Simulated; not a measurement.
LiAlO$_{2}$ (R-3m): G0W0 and the starting functional

```
CELL_PARAMETERS angstrom
1.35100 0.78000 4.56767
-1.35100 0.78000 4.56767
0.00000 -1.56000 4.56767
ATOMIC_POSITIONS crystal
Al 0.00000 0.00000 0.00000
Li 0.50000 0.50000 0.50000
O 0.25000 0.25000 0.25000
O 0.75000 0.75000 0.75000
```

Held fixed:

```json
{"datasets": "all-electron datasets in plane waves (scalar-relativistic, Gaussian nuclei)", "k mesh": "4×4×4", "empty bands": "186", "response cutoff": "200 eV", "frequencies": "contour deformation", "q → 0 term": "analytic weight of Carrier, Rohra and Görling", "band sums": "cut at the band count"}
```

The gap is read direct at Γ, linearised, between the Kohn-Sham band edges among the points solved. Wave cutoffs: 3300, 4620 eV in the order of the table.

```json
{"orbitals": "PBE", "KS gap (eV)": "6.71", "G0W0 gap (eV)": "9.63"}
{"orbitals": "r²SCAN", "KS gap (eV)": "7.66", "G0W0 gap (eV)": "10.09"}
```

The Kohn-Sham gaps spread over 0.95 eV and the G0W0 gaps over 0.47 eV, so the dependence on the start shrinks but stays.

The cell is a model at fixed atoms and needn't be the relaxed known crystal. The mesh is coarse, so these are values at the stated settings, not converged ones. Band sums or response are cut, so the gap isn't at its basis limit. The gap is read on the mesh, and the crystal's band edges can lie off it. With r²SCAN or HSE06 the Kohn-Sham levels are generalised ones.
